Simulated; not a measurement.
AgF (wurtzite), relaxed with r2SCAN, was run under altered settings. All numbers are computed, without spin polarisation but where a row says otherwise.

```
CELL_PARAMETERS angstrom
3.08593 0.00000 0.00000
-1.54296 2.67249 0.00000
0.00000 0.00000 7.44387
ATOMIC_POSITIONS crystal
Ag 0.33333 0.66667 0.04322
Ag 0.66667 0.33333 0.54322
F 0.33333 0.66667 0.33178
F 0.66667 0.33333 0.83178
```

The base run's other keys:
```yaml
kpoints:
  mp_grid: { grid: [6, 6, 2] }
hamiltonian:
  xc: hse06
scf:
  occupations: { method: fixed }
  n_extra_bands: 5
```

It takes 19 iterations with 1213 plane waves at 420 eV and 14 k points, and leaves a mean stress of +2.89 GPa. The gap over this mesh is 1.881 eV. It ran on 4 threads of AMD EPYC 7R43 64-Core Processor (Zen 3), on a shared host.

Outcomes, with energy and stress as changes against the base:
```tsv
setting	outcome	ΔF (meV/atom)	Δ mean stress (GPa)	gap on the mesh (eV)	iterations	wall time
PBE hybrid, exx coeff 0.15, omega 0.2078 1/Å	converged	–	+0.4	1.235	16	14 s
PBE hybrid, exx coeff 0.75, omega 0.1 1/Å	converged	–	-1.5	6.821	28	17 s
PBE hybrid, exx coeff -0.2, unscreened	refused	–	–	–	–	0.04 s
scf.convergence.dr2_threshold: 1e-12	converged	0.0	0.0	1.881	28	15 s
```
A dash marks a value that wasn't obtained or can't be compared. Stress is positive in compression. The base took 13 s. The base's mesh is coarse for a hybrid, so its own values aren't converged.

- PBE hybrid, exx coeff 0.15, omega 0.2078 1/Å. That is 15 % exact exchange, screened with ω = 0.2078 1/Å, against HSE06's 25 % screened at 0.208 1/Å. The mean stress moves by +0.4 GPa (single components by up to 1.4) and the gap on the mesh by -0.645 eV (to 1.235). Totals of different functionals aren't comparable.
- PBE hybrid, exx coeff 0.75, omega 0.1 1/Å. That is 75 % exact exchange, screened with ω = 0.1 1/Å, against HSE06's 25 % screened at 0.208 1/Å. The mean stress moves by -1.5 GPa (single components by up to 5.5) and the gap on the mesh by +4.940 eV (to 6.821). Totals of different functionals aren't comparable. The program warns that on this mesh the truncation of the exchange isn't bounded, so part of the change can be an error of the mesh.
- PBE hybrid, exx coeff -0.2, unscreened. The program doesn't start. Error: invalid value for `hamiltonian.xc.exx.coeff`: must be finite and in (0, 1]; got -0.2

Within 1 meV an atom, 0.1 GPa and 0.005 eV of the base stay: scf.convergence.dr2_threshold: 1e-12.

The runs are scalar-relativistic, without spin-orbit coupling.

The program warns that its thresholds are loose for a hybrid's stress.

The meshes of the hybrids are coarse, so their gaps aren't converged to the digits shown.
